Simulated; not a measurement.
Method: DFT PBE, scalar-relativistic, plane waves, PAW. All cells share a 420 eV cutoff and Γ-centred k meshes spaced at most about 0.3 Å⁻¹ (about 0.25 or finer for metals, 2π included). No spin polarisation.

These are static total energies at zero pressure.

Compare these two cells of InGaP₂, each relaxed at this level.

A.

Space group P-4m2 (No. 115). a = 4.042 Å, b = 4.042 Å, c = 5.766 Å, α = 90.00°, β = 90.00°, γ = 90.00°
| atom | site | symmetry | x | y | z |
| --- | --- | --- | --- | --- | --- |
| In | 1a | -4m2 | 0.0000 | 0.0000 | 0.0000 |
| Ga | 1c | -4m2 | 0.5000 | 0.5000 | 0.5000 |
| P | 2g | 2mm. | 0.0000 | 0.5000 | 0.7292 |

B.

Space group P4/mmm (No. 123). a = 3.804 Å, b = 3.804 Å, c = 5.362 Å, α = 90.00°, β = 90.00°, γ = 90.00°
| atom | site | symmetry | x | y | z |
| --- | --- | --- | --- | --- | --- |
| In | 1a | 4/mmm | 0.0000 | 0.0000 | 0.0000 |
| Ga | 1d | 4/mmm | 0.5000 | 0.5000 | 0.5000 |
| P | 1b | 4/mmm | 0.0000 | 0.0000 | 0.5000 |
| P | 1c | 4/mmm | 0.5000 | 0.5000 | 0.0000 |

Problem. Which would you expect to be lower, and how large is the difference?

Solution. A is lower, by 0.35 eV/atom. A has In and Ga ordered on zinc blende sites, space group P-4m2 (No. 115), 23.6 Å³/atom and a gap of 0.76 eV on its mesh; B has In and Ga ordered on rock salt sites, space group P4/mmm (No. 123), 19.4 Å³/atom and no gap. Counting P atoms around Ga and In (those within 1.25 times the shortest such distance or 1.15 times the sum of covalent radii), A has In 4, Ga 4 and B has In 6, Ga 6. The lower one is the more open, so pressure narrows the difference. Both come from invented guesses.

Kohn–Sham gaps at this level usually fall short of measured ones. Cells relaxed within their symmetry can be saddle points.
